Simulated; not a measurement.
**Energy ranking of Si₃BTe₂ structures**

These are results of an electronic-structure code, DFT PBE, scalar-relativistic, plane waves, PAW, not measurements. Settings: cutoff 420 eV, Γ-centred meshes spaced at most about 0.3 Å⁻¹, and about 0.25 Å⁻¹ or finer for metals (2π included), Gaussian smearing. No spin polarisation.

Energies over the elements count from the elements' standard structures at the same level, with no fitted energy shifts.

Temperature and zero-point effects are left out. Only the structures computed here compete, so a lower one can exist. Weakly bound directions are ill-defined at this level, which has no dispersion term (Pmm2, P-4m2, P4mm, P4/mmm at 20.0 Å³/atom, P6/mmm), and this can change margins and order among such cells. Spin–orbit coupling, which can matter for Te, is left out. In Pmm2, P-4m2, P4mm, P4/mmm at 20.0 Å³/atom, P6/mmm and others an odd number of electrons in the primitive cell allows no gap without spin; a larger cell or a magnetic state could open one. The reference form of Te is held partly by dispersion forces, which this level lacks.

Invented guesses were relaxed alike, and ends that match in structure were merged. ΔE counts from the first row. Coordination counts all near atoms (for each partner element, those within 1.25 times its shortest distance or 1.15 times the sum of covalent radii, where it is the nearest in units of that sum or under 1.3; a plus sign parts groups by distance over the sum of covalent radii; the shortest distance is added where it exceeds 1.18 times the sum of covalent radii; a slash parts the counts of unlike sites). The ends were matched against large subsets of the Crystallography Open Database and the Materials Project, so a missing match doesn't prove that a structure is unreported.

| # | reached from | type and space group | atoms | Å³/atom | coordination | ΔE (meV/atom) | gap on mesh (eV) | in databases | checks |
| --- | --- | --- | --- | --- | --- | --- | --- | --- | --- |
| 1 | a relaxed cell, shaken at random and relaxed again | Pmm2 (No. 25) | 6 | 24.8 | Si 4, B 4, Te 2+4 | 0 | 0.00 | no match | no imaginary mode at Γ (other wave vectors untested) |
| 2 | Mn3CoAs2 type (P-4m2) | P-4m2 (No. 115) | 6 | 19.5 | Si 8, B 8 from 2.4 Å, Te 8 | 450 | 0.00 | no match | - |
| 3 | MnAl2Cr3 type (P4mm) | P4mm (No. 99) | 6 | 20.7 | Si 4/5, B 1+4, Te 5 | 488 | 0.00 | no match | - |
| 4 | Pr3MgAl2 type (P4/mmm) | P4/mmm (No. 123) | 6 | 20.0 | Si 1+4/8 from 3.2 Å, B 8 from 2.4 Å, Te 4+4+4 | 767 | 0.00 | no match | - |
| 5 | LuB2Ru3 type (P6/mmm) | P6/mmm (No. 191) | 6 | 21.7 | Si 8, B 6 from 3.0 Å, Te 3+6 | 1158 | 0.00 | no match | - |
| 6 | random cell | P4/mmm (No. 123) | 6 | 25.0 | Si 2/4, B 4, Te 6 | 1352 | 0.00 | no match | - |
| 7 | random cell | P-6m2 (No. 187) | 6 | 27.1 | Si 2/6 from 3.0 Å, B 6 from 2.8 Å, Te 3+3/5+3 | 1460 | 0.00 | no match | - |

The lowest: Space group Pmm2 (No. 25), orthorhombic, a = 3.549 Å, b = 3.711 Å, c = 11.305 Å. Around Si on its first site lie 2 B at 2.11 Å and 2 Si at 2.33 Å; Si on its second site is surrounded by 2 Si at 2.33 Å and 2 Te at 2.53 Å; Si on its third site is surrounded by 2 B at 2.05 Å and 2 Te at 2.58 Å; B has 4 Si at 2.05–2.11 Å; Te on its first site is surrounded by 2 Si at 2.58 Å; 1 more site not described. Its energy over the elements is +0.05 eV/atom. It can't be a ground state, since the elements alone are lower. An observed structure of this formula, if there is one, may be missing.

```cif
data_structure
_symmetry_space_group_name_H-M 'Pmm2'
_symmetry_Int_Tables_number 25
_cell_length_a 3.5487
_cell_length_b 3.7113
_cell_length_c 11.3046
_cell_angle_alpha 90.000
_cell_angle_beta 90.000
_cell_angle_gamma 90.000
_cell_volume 148.88
loop_
_atom_site_label
_atom_site_type_symbol
_atom_site_symmetry_multiplicity
_atom_site_Wyckoff_symbol
_atom_site_fract_x
_atom_site_fract_y
_atom_site_fract_z
_atom_site_occupancy
Si1 Si 1 c 0.50000 0.00000 0.96847 1
Si2 Si 1 a 0.00000 0.00000 0.83544 1
Si3 Si 1 b 0.00000 0.50000 0.14848 1
B1 B 1 d 0.50000 0.50000 0.05743 1
Te1 Te 1 a 0.00000 0.00000 0.30747 1
Te2 Te 1 b 0.00000 0.50000 0.68271 1
```

The second: Space group P-4m2 (No. 115), tetragonal, a = 3.349 Å, c = 10.405 Å. Around Si on a site of symmetry -4m2 lie 4 B at 2.37 Å and 4 Si at 2.40 Å; Si on a site of symmetry 2mm has 2 B at 2.40 Å, 2 Si at 2.40 Å and 4 Te at 2.89 Å; B has 8 Si at 2.37–2.40 Å; Te is surrounded by 4 Si at 2.89 Å. Counting all near atoms, the first has Si 4, B 4, Te 2+4 and the second has Si 8, B 8 from 2.4 Å, Te 8. The first holds Si–Si chains (shortest 2.33 Å); the second holds Si–Si nets (shortest 2.40 Å). Shaken at random and relaxed again, row 2 falls into row 1, 0.45 eV/atom lower, so it is a saddle point or a shallow minimum. Cells without such a test can be saddle points.

Space group P-4m2 (No. 115). a = 3.349 Å, b = 3.349 Å, c = 10.405 Å, α = 90.00°, β = 90.00°, γ = 90.00°
```csv
atom,site,symmetry,x,y,z
Si,1a,-4m2,0.0000,0.0000,0.0000
Si,2g,2mm.,0.5000,0.0000,0.8342
B,1b,-4m2,0.5000,0.5000,0.0000
Te,2g,2mm.,0.5000,0.0000,0.3248
```

Some structure types and database cells were kept out of the candidates from the start, so a known form may be missing.
